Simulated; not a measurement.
Computed with DFT PBE, scalar-relativistic, plane waves, PAW, and for the lanthanide a 4f-in-core norm-conserving potential. Settings: cutoff 660 eV, Γ-centred meshes spaced at most about 0.3 Å⁻¹, and about 0.25 Å⁻¹ or finer for metals (2π included), Gaussian smearing. No spin polarisation.

All energies are static (0 K, no zero-point motion).

Two forms of LiPrP3 were relaxed alike.

A.

```yaml
crystal:
  lattice:
    - [4.52516, 0.00000, 0.00000]
    - [0.00000, 4.52516, 0.00000]
    - [0.00000, 0.00000, 4.52516]
  atoms:
    - { symbol: Li, position: [0.50000, 0.50000, 0.50000] }
    - { symbol: Pr, position: [0.00000, 0.00000, 0.00000] }
    - { symbol: P, position: [0.50000, 0.50000, 0.00000] }
    - { symbol: P, position: [0.00000, 0.50000, 0.50000] }
    - { symbol: P, position: [0.50000, 0.00000, 0.50000] }
```

B.

```yaml
crystal:
  lattice:
    - [5.71571, 0.00000, 0.00000]
    - [-2.85785, 4.94995, 0.00000]
    - [0.00000, 0.00000, 3.92907]
  atoms:
    - { symbol: Li, position: [0.00000, 0.00000, 0.50000] }
    - { symbol: Pr, position: [0.66667, 0.33333, 0.00000] }
    - { symbol: P, position: [0.19929, 0.80071, 0.00000] }
    - { symbol: P, position: [0.19929, 0.39859, 0.00000] }
    - { symbol: P, position: [0.60141, 0.80071, 0.00000] }
```

Question: Which form is favoured at zero pressure, and by what margin per atom?

Answer: B is lower, by 145 meV/atom. A has the cubic perovskite type, space group Pm-3m (No. 221), 18.5 Å³/atom and no gap on its mesh; B has space group P-6m2 (No. 187), 22.2 Å³/atom and no gap. Counting P atoms around Li and Pr (those within 1.25 times the shortest such distance or 1.15 times the sum of covalent radii, 1.27 where that leaves under three; the shortest distance is added where it exceeds 1.18 times the sum of covalent radii), A has Li 6, Pr 12 and B has Li 6 from 2.8 Å, Pr 6. B holds P–P units of three or more atoms (shortest 2.30 Å); in A the shortest P–P distance is 3.20 Å. The lower one is the more open, so pressure narrows the difference. In A, Li is surrounded by 6 P at 2.26 Å; Pr is surrounded by 12 P at 3.20 Å; P is surrounded by 2 Li at 2.26 Å, 4 Pr at 3.20 Å and 8 P at 3.20 Å. In B, Li is surrounded by 6 P at 2.78 Å; around Pr lie 6 P at 2.88 Å; P has 2 P at 2.30 Å, 2 Li at 2.78 Å and 2 Pr at 2.88 Å. Both come from invented guesses.

In Pm-3m, P-6m2 an odd number of valence electrons (the lanthanide is held trivalent, its 4f shell in the core) allows no gap without spin; another valence of the lanthanide, a larger cell or a magnetic state could open one. Cells relaxed within their symmetry can be saddle points.

The lanthanide is trivalent by construction, without f bands, f moments or other valences.
